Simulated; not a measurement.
# CuS (zincblende): equation of state

One table from this session's results is given with a row withheld; the runs are named, their logs left out.

Computed with an electronic-structure code (DFT r²SCAN, scalar-relativistic, plane waves, PAW, unless a step's input says otherwise).

2 further runs of the same task are left out: 1 that didn't finish, 1 set aside as unsound or not needed. Runs told in other sessions of the task aren't counted.

**Starting point**

It takes space group F-43m (No. 216, cubic). The conventional cell has a = 5.165 Å, b = 5.165 Å, c = 5.165 Å, α = 90.00°, β = 90.00°, γ = 90.00°. Cu (site symmetry -43m) is surrounded by 4 S at 2.24 Å. S (site symmetry -43m) has 4 Cu at 2.24 Å in its first shell of neighbours.

Structure file:

```cif
data_structure
_symmetry_space_group_name_H-M 'P 1'
_symmetry_Int_Tables_number 1
_cell_length_a 3.6519
_cell_length_b 3.6519
_cell_length_c 3.6519
_cell_angle_alpha 60.000
_cell_angle_beta 60.000
_cell_angle_gamma 60.000
_cell_volume 34.44
loop_
_atom_site_label
_atom_site_type_symbol
_atom_site_fract_x
_atom_site_fract_y
_atom_site_fract_z
_atom_site_occupancy
Cu1 Cu 0.00000 0.00000 0.00000 1
S1 S 0.25000 0.25000 0.25000 1
```

This cell comes from an earlier session at r²SCAN: 17.220 Å³/atom at 0.00 GPa, on a 12×12×12 mesh.

Volume factors to run: 0.980, 1.020, 0.960, 1.040, 1.070.

The first run:

The input, input.yaml:

```yaml
crystal:
  lattice:
    - [0.0, 2.5649774024, 2.5649774024]
    - [2.5649774024, 0.0, 2.5649774024]
    - [2.5649774024, 2.5649774024, 0.0]
  atoms:
    - { symbol: Cu, position: [0.0, 0.0, 0.0], spin: 0.05 }
    - { symbol: S, position: [0.25, 0.25, 0.25] }
basis:
  ecutwfc: 500
  ecutrho_ratio: 4
kpoints:
  mp_grid: { grid: [12, 12, 12] }
hamiltonian:
  xc: r2scan
scf:
  occupations: { method: gaussian, width: 0.05 }
output:
  forces: true
  stress: true
  eigenvalues: true
  populations: true
magnetization:
  spin_polarized: true
```

The run is started by

```
$ dft run input.yaml --threads 2 --pin off --max-ram 2662MiB --backend cpu --events-out ev --progress --plain --runs-dir out
```

Steps of the session up to this table: Volume × 0.980; At 1.020 of the relaxed volume; Scaling the volume by 0.960; Volume × 1.040; Scaling the volume by 1.070.

One of the session's tables, all rows but one given; the rest of the session is left out.

It belongs to the step «The fit». 

| volume (Å³/atom) | energy (meV/atom) | pressure (GPa) |
| --- | --- | --- |
| 16.531 | 8.66 | 4.19 |
| 16.875 | 2.08 | 1.98 |
| 17.220 | 0.00 | 0.00 |
| 17.564 | ? | ? |
| 17.908 | 7.47 | -3.34 |
| 18.425 | 21.67 | -5.40 |

Estimate the missing values for volume (Å³/atom) = 17.564.

Worked estimate for «energy (meV/atom)». A straight line through the neighbours (17.220, 0.00) and (17.908, 7.47) gives 0.00 + (7.47 − 0.00) × (17.564 − 17.220) / (17.908 − 17.220) = 3.73; a parabola fitted to 4 rows on both sides gives 2.02.

The run gave: energy (meV/atom): 1.93; pressure (GPa): -1.76. In «energy (meV/atom)» the line misses by +1.80 and the parabola by +0.09.

Caveats from the session: Warnings in the runs' records: seeded moment not kept, stability check not made.

Run times: 6 of the runs behind this (inputs of 2 atoms) took 18 to 41 s of wall time each (median 19 s), on 2 threads of Arm Neoverse V2. The hosts were shared with other jobs. The program was a development build.
